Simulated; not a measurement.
Recipe of this trial structure of Zr2ZnAs2: species swapped into a database cell of K2ZnS2 (Ibam, No. 72), with Zr on the K sites and As on the S sites. The dimensions are guesses.

```
CELL_PARAMETERS angstrom
-3.00504 5.65199 2.75959
3.00504 -5.65199 2.75959
3.00504 5.65199 -2.75959
ATOMIC_POSITIONS crystal
Zr 0.35477 0.16578 0.52055
Zr 0.64523 0.83422 0.47945
Zr 0.85477 0.33422 0.18900
Zr 0.14523 0.66578 0.81100
Zn 0.25000 0.25000 0.00000
Zn 0.75000 0.75000 0.00000
As 0.60200 0.31179 0.91379
As 0.39800 0.68821 0.08621
As 0.10200 0.18821 0.29021
As 0.89800 0.81179 0.70979
```

All numbers below come from DFT PBE, scalar-relativistic, plane waves, PAW. Cutoff 420 eV, Gaussian smearing, Γ-centred meshes. Cell and atoms relax first on a coarse mesh, the cell is then made exact in the group found at 0.06 to 0.08 Å, and last on a converged mesh; the steps can't lower the symmetry of their start. No spin polarisation.

A guess keeps its type if space group and coordination stay and the shape of the cell changes little (axis ratios within about 15 %, angles within 6°); the volume may change.

Question: Does this structure survive the relaxation?

Answer: It doesn't keep its type. The symmetry stays Ibam (No. 72). The volume per atom grows by 13.8 %, from 18.7 to 21.3 Å³. The shortest distance goes from 2.12 Å (Zn–As) to 2.67 Å (Zn–Zn). Counting neighbours within 15 % of an atom's shortest distance, the start has As 2, Zn 4, Zr 8 and the end As 5, Zn 2, Zr 5. In detail, at the end around Zr lie 5 As at 2.68–2.72 Å and 2 Zn at 3.15 Å; Zn is surrounded by 2 Zn at 2.67 Å, 4 Zr at 3.15 Å and 4 As at 3.18 Å; around As lie 5 Zr at 2.68–2.72 Å and 2 Zn at 3.18 Å.

```
CELL_PARAMETERS angstrom
-3.87148 5.15474 2.67204
3.87148 -5.15474 2.67204
3.87148 5.15474 -2.67204
ATOMIC_POSITIONS crystal
Zr 0.37695 0.16970 0.54665
Zr 0.62305 0.83030 0.45335
Zr 0.87695 0.33030 0.20725
Zr 0.12305 0.66970 0.79275
Zn 0.25000 0.25000 0.00000
Zn 0.75000 0.75000 0.00000
As 0.64024 0.17726 0.81749
As 0.35976 0.82274 0.18251
As 0.14024 0.32274 0.46298
As 0.85976 0.67726 0.53702
```

The last run used an 8×8×8 mesh for its 10-atom cell and Gaussian smearing of 0.10 eV. A structure relaxed within its symmetry needn't be a true minimum.

Wall time of the runs with 10 atoms in the input, where recorded: PBE single point, 3 min; PBE cell relaxation (2 runs), 15 to 22 min each. They ran on one thread of AMD EPYC (Zen 3). Launch command: `dft run input.yaml --threads 1 --pin off --max-ram 2560MiB --backend cpu --events-out ev --progress --plain --runs-dir out`. The times give a sense of scale, and aren't a controlled comparison. The hosts were shared, so the times are rough. The program was a development build.
